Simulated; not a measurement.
Stackings of close-packed layers of BeTe (tetrahedral net, letters for double layers), each relaxed to a stress under 0.05 GPa; h and k mark layers whose two neighbours have the same or different letters; energies count from the stacking AB (P6_3mc).

Computed with an electronic-structure code, DFT PBE, scalar-relativistic, plane waves, PAW.

Cutoff 420 eV, Gaussian smearing of 0.02 eV, energies at zero smearing, symmetry of each start kept, no spin polarisation.

```csv
start,atoms,k mesh,excess energy (meV/atom),spacing of like layers (Å),a (Å),gap on the mesh (eV)
ABC (kkk),6,9×9×3,-5.2,3.270,4.005,2.08
ABCB (hkhk),8,9×9×2,-3.3,3.281,3.997,2.22
ABCACB (hkkhkk),12,9×9×2,-4.0,3.277,4.000,2.22
ABACBCACB (hhkkhkhkk),18,9×9×1,-3.4,3.280,3.998,2.20
ABABCAC (khhkkhh),14,9×9×2,-2.6,3.283,3.996,2.21
ABCABABC (kkkkhhkk),16,9×9×1,-4.1,3.276,4.002,2.12
```

Spin-orbit coupling is left out, which matters for the bands of heavy elements. An odd mesh misses points on the zone edge, so a gap read on it can be too wide.

Cost: 6 runs of about 18 core-minutes in all, on Intel Xeon Platinum 8488C (Sapphire Rapids) (shared hosts).